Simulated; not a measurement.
**LaOF in the PbFCl-type structure**

Level of theory: DFT, r²SCAN, scalar-relativistic, no spin polarisation; plane waves to 500 eV with PAW datasets, Γ-centred 6×6×4 mesh, 0.05 eV Gaussian smearing; PAW files: the program's generated set soft_2.

```
La O F
1.0
     3.98162    0.00000    0.00000
     0.00000    3.98162    0.00000
     0.00000    0.00000    6.02488
La O F
2 2 2
Cartesian
  1.9908 0.0000 1.2528
  0.0000 1.9908 4.7721
  0.0000 0.0000 0.0000
  1.9908 1.9908 0.0000
  1.9908 0.0000 3.7027
  0.0000 1.9908 2.3221
```

The Crystallography Open Database holds a cell of this formula and space group, from which this one stands far in volume, proportions or bonds. The database's entry of this formula in the relaxed cell's space group, P4/nmm, has axes of 4.085 × 4.085 × 5.830 Å and 16.21 Å³/atom (2015), the relaxed one 3.982 × 3.982 × 6.025 Å and 15.92.

The run above is the reference. The same cell was run again with other input settings; several of them aren't fit for production, so the rows show the settings' effect and aren't properties of the material.

```tsv
keys changed	outcome	ΔE (meV/atom)	P (GPa)	gap on the mesh (eV)	cell moment (μB)	largest force component (eV/Å)	SCF iterations	rough core-seconds	new warnings
none (reference)	converged	0.0	0.0	4.75	–	0.002	–	–	–
scf.mixing.algorithm: "msr1"; scf.mixing.beta: 0.1; hamiltonian.hubbard: {"sites": [{"species": "La", "l": "f", "u_eff": 3.0}], "double_counting": "fll"}; basis.ecutrho_ratio: 4 → 12	converged	–	1.2	5.06	–	0.089	11	50	–
scf.initial_density.chi_scale: 0.0; scf.convergence.dr2_threshold: 1e-11	converged	0.0	0.0	4.75	–	0.002	12	22	–
kpoints.mp_grid.grid: [6, 6, 4] → [9, 9, 6]	converged	0.0	0.0	4.75	–	0.002	8	30	–
```

These changes also left energy (to 0.1 meV/atom), pressure, gap, moment and forces as in the reference: scf.occupations.method: "gaussian" → "cold"; scf.occupations.width: 0.05 → 0.001 | scf.mixing.algorithm: "anderson"; scf.mixing.beta: 0.7; scf.occupations.width: 0.05 → 0.2 | scf.mixing.preconditioner: "none" | kpoints.mp_grid.grid: [6, 6, 4] → [8, 8, 5].

ΔE is the energy with the smearing extrapolated to zero. It is left out where the change alters the Hamiltonian or the spin treatment. The varied runs start from atomic densities (corrected by the program's trained start where that serves), with the default search for lower states unless a row changes it.

Task: What happens with these changes: hamiltonian.xc: "r2scan" → "lda"?

Result: outcome converged, P (GPa) -6.2, gap on the mesh (eV) 4.17, largest force component (eV/Å) 0.231, SCF iterations 7, rough core-seconds 8.

Changing scf.mixing.preconditioner only steers the path to self-consistency, so the energy stays within 0.5 meV/atom.

1 further run (cut off, refused for memory, with changed atoms or starts, or in doubt) is left out.

Of the reference: Semilocal functionals underestimate band gaps, commonly by a third or more. Spin–orbit coupling, which matters for such heavy elements, is left out.

Hardware for the timed runs behind this: 4 threads of Arm Neoverse V1. The hosts were shared with other jobs. The program was a development build.
